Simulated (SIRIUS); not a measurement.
The system is MoAs2.

```
Mo As
1.0
     0.00000    3.06723    3.06723
     3.06723    0.00000    3.06723
     3.06723    3.06723    0.00000
Mo As
1 2
Direct
  0.00000 0.00000 0.00000
  0.25000 0.25000 0.25000
  0.75000 0.75000 0.75000
```

The cell was built by a generator and needn't be a form met in nature.

Base run:

| Item | Value |
| --- | --- |
| Program | SIRIUS 7.10.0 |
| Functional | PBEsol |
| Potentials or basis | PseudoDojo 0.4.1 PBE standard (scalar relativistic) |
| Cutoff | 1152 eV |
| Density cutoff | 4606 eV |
| k mesh | 7 × 7 × 7 |
| Occupations | fermi-dirac, width 0.05 eV |
| Spin | no spin polarisation |
| Hubbard terms | Mo d U = 2 eV |

Its results: band gap on the k mesh none (metal or under the smearing width); pressure -4.8 GPa.

Task: After a change of settings the same cell gave: band gap on the k mesh none (metal or under the smearing width); pressure -6.0 GPa. Which change was it?
A. hubbard terms from Mo d U = 2 eV to none; hubbard projectors from orthogonalised atomic orbitals to none; start of the occupations from the program's own to none
B. hubbard terms from Mo d U = 2 eV to Mo d U = 8 eV
C. hubbard terms from Mo d U = 2 eV to Mo d U = 6 eV

Result: B.

Caveats: the potentials were made for another functional, which shifts forces and pressure; U without spin polarisation on a metal has little footing; the U is typed as a test and isn't derived for this compound.

Wall time of the runs with 3 atoms in the input: PBEsol single point, 1.9 min; PBEsol+U single point (4 runs), 2.6 to 3.6 min each. They ran on one thread of Arm Neoverse V1. Each time covers all that its run computed. The hosts were shared with other jobs, which can slow a run.
